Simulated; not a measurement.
An input:

```yaml
crystal:
  lattice:
    - [4.6488288471, 0.0, 0.0]
    - [-2.3244144235, 4.0260038794, 0.0]
    - [0.0, 0.0, 15.3525443292]
  atoms:
    - { symbol: Rb, position: [1.0, 0.0, 1.0] }
    - { symbol: Rb, position: [1.0, 0.0, 0.5] }
    - { symbol: Rb, position: [0.3333333333, 0.6666666667, 0.25] }
    - { symbol: Rb, position: [0.6666666667, 0.3333333333, 0.75] }
hamiltonian:
  xc: lda
  pseudopotentials:
    kind: paw
    paw:
      Rb: "pseudopotentials/Rb.paw"
basis:
  ecutwfc: 420
  fft_grid_basis: typed
kpoints:
  mp_grid: { grid: [9, 9, 3], shift: [0, 0, 0] }
magnetization:
  spin_polarized: false
scf:
  occupations: { method: fermi_dirac, width: 0.1 }
  lower_state_search: "off"
output:
  stress: true
```

Output

```
Warning: the record states the generating functional pbe (its physics header spells it `PBE`), which answers neither for hamiltonian.xc's functional nor for the lda family's — results may be inconsistent (PPs are generated against a specific XC)
Engine: dft, x86_64-unknown-linux-gnu
Pseudopotentials: kind: paw
Pseudopotential: Rb, paw, valence charge 9, recommended cutoff 420 eV (normal) 
Functional definition: SPW92
  exchange = slater_x
  correlation = pw_c
Crystal: 4 atoms, lattice volume = 287.341 Å³
Basis set: ecut = 420 eV, 5589 PW (Γ)
Bands: 22, of which v1, the nominal top of the filled ones, is band 18 counted from 1 (17 counted from 0)
Symmetry: 24 space group operations
Space group: P63/mmc (ITA 194), of the structure as read, at distance tolerance 6.6e-5 Å
k-points: 24 of 243
Non-local potential: Rb, projectors of the file, l = 0: 3, l = 1: 2, l = 2: 2
PAW form: soft (Blöchl's): semilocal exchange-correlation on the pseudo side does not see the compensation charge
PAW frozen core: Rb, regenerated for the run's functional, and the local potential with it (the file was generated under x = pbe(κ = 0.804, μ = 0.2195149727645171), c = pbe(β = 0.06672455060314922))
PAW one-centre angular grid: Rb, 110 points (default); XC on 64 Gauss nodes
Initial density: superposition of atomic densities (neutral atoms: chi_scale 0, normalization atom), corrected by the library's trained network
Initial wavefunctions: pseudopotential atomic-orbital guess
Functional: x = slater, c = lda
SCF iter   1: F=—  HF=-12683.068183 eV  |F-HF|=—  |Δ(HF+E_count)|=         —  Δρ=2.88e-3  dr2=9.92e-3  ethr=1.77e-3  ⟨swp⟩=7.0  Hψ=2535  notcnv=0
SCF iter   2: F=—  HF=-12683.064690 eV  |F-HF|=—  |Δ(HF+E_count)|=   3.49e-3  Δρ=1.46e-3  dr2=2.95e-3  ethr=2.75e-5  ⟨swp⟩=2.0  Hψ=1004  notcnv=0
SCF iter   3: F=—  HF=-12683.064360 eV  |F-HF|=—  |Δ(HF+E_count)|=   3.29e-4  Δρ=2.08e-4  dr2=2.18e-4  ethr=8.20e-6  ⟨swp⟩=2.2  Hψ=951  notcnv=0
SCF iter   4: F=—  HF=-12683.064394 eV  |F-HF|=—  |Δ(HF+E_count)|=   3.40e-5  Δρ=9.74e-5  dr2=4.77e-5  ethr=6.06e-7  ⟨swp⟩=2.6  Hψ=1001  notcnv=0
SCF iter   5: F=—  HF=-12683.064597 eV  |F-HF|=—  |Δ(HF+E_count)|=   2.03e-4  Δρ=5.96e-5  dr2=1.15e-5  ethr=1.32e-7  ⟨swp⟩=1.8  Hψ=576  notcnv=0
SCF iter   6: F=—  HF=-12683.064596 eV  |F-HF|=—  |Δ(HF+E_count)|=   1.35e-6  Δρ=1.24e-5  dr2=6.57e-7  ethr=3.19e-8  ⟨swp⟩=2.8  Hψ=896  notcnv=0
SCF iter   7: F=-12683.064596 eV  HF=-12683.064596 eV  |F-HF|=1.92e-9  |Δ(HF+E_count)|=   1.48e-7  Δρ=1.80e-6  dr2=1.81e-8  ethr=2.78e-10  ⟨swp⟩=4.8  Hψ=2026  notcnv=0
SCF 1 converged in 7 iterations: F = -12683.064596 eV  dr2 = 1.81e-8
SCF converged after 7 iterations
Free energy (F): -12683.064596 eV
Harris-Foulkes:  -12683.064596 eV  (|F-HF|=1.92e-9)
Internal energy: -12682.952186 eV  (E = F + TS)
E sigma→0 (E₀):  -12683.008391 eV
Entropy (-TS):   -0.112409 eV (-28.102 meV/atom)
Fermi energy:    2.818599 eV
--- Per-component energies (eV) ---
  E_band       = -440.324686
  E_kinetic    = 765.566616
  E_local      = -2651.493686  (includes V_loc(G=0)·N_el)
  E_nonlocal   = 712.573245
  E_hartree    = 715.669941
  E_xc         = -510.900296
  E_vxc        = -538.529968  (∫ρ·V_xc dr)
  E_paw        = -10094.718008  (= ΣΔE_a)
  E_vpaw       = -159.777167  (= ΣTr[D̂ρ^β])
  E_aug_tail   = -0.000007  (compensation charges beyond the density's cutoff)
  E_ewald      = -1620.735028
  E_core_change = 1.085037  (= ΣΔE_core)
  E_smearing   = -0.112409  (= −TS)
  E_closure    = 0.000000  (closes the sum)
  Σ components = -12683.064596   (vs F -12683.064596, Δ=0.00e0)
--- Stress (GPa, compression-positive) ---
        0.337201       0.000000       0.000000
       -0.000000       0.337201       0.000000
        0.000000       0.000000       0.320176
  P = ⅓ Tr σ = 0.3315 GPa (3.315 kbar)
```

The run behind this (4 atoms in its input) took 6.1 s (wall time) on 2 threads of Intel Xeon Platinum 8488C (Sapphire Rapids). The host was shared with other jobs. The program was a development build.
